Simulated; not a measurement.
## How far is PAW off for SiRu?

```
Ru Si
1.0
     4.06655    0.00000    0.00000
    -2.03328    3.52174    0.00000
     0.00000    0.00000    4.77151
Ru Si
2 2
Cartesian
  0.0000 2.3478 -0.2958
  2.0333 1.1739 2.0899
  0.0000 2.3478 2.0899
  2.0333 1.1739 4.4757
```

Atoms are numbered in the order listed.

Conventional cell: a = 4.067 Å, b = 4.067 Å, c = 4.772 Å, α = 90.00°, β = 90.00°, γ = 120.00°. Ru (atom 1) is surrounded by 5 Si at 2.35 to 2.39 Å. Si (atom 3) has 5 Ru at 2.35 to 2.39 Å as nearest neighbours.

The cell was built from the wurtzite type and relaxed in the same program, and has space group P6_3/mmc; it needn't be a known or the stable phase. The relaxation left the symmetry of that type.

Levels of theory: DFT, PBE, PAW with the program's default frozen-core files, scalar-relativistic; DFT, PBE, all-electron LAPW, scalar-relativistic.

For PAW: a Γ-centred 10×10×5 k mesh, Fermi–Dirac smearing of 0.03 eV, cutoff 420 eV, no spin polarisation. LAPW targets a basis error of 1 meV/atom. The runs share mesh, smearing and spin set-up. Plane-wave (PAW) pressures include the program's estimate of the Pulay term.

Stress and pressure are positive in compression.

Levels count from the Fermi level.

PAW results:

```
                      quantity     PAW
                pressure (GPa)   -0.01
highest filled level at A (eV)  -0.876
  lowest empty level at A (eV)   4.191
highest filled level at Γ (eV)  -0.654
  lowest empty level at Γ (eV)   2.155
```

Question: What does all-electron LAPW give for the same quantities?

Answer: 
```tsv
quantity	LAPW
pressure (GPa)	0.00
highest filled level at A (eV)	-0.876
lowest empty level at A (eV)	4.188
highest filled level at Γ (eV)	-0.654
lowest empty level at Γ (eV)	2.155
```

Time and hardware: of two timed runs behind this (inputs of 4 atoms), the shorter needed 33 s of wall time and the longer 51 s, on one thread (processor not recorded). The program was a development build.
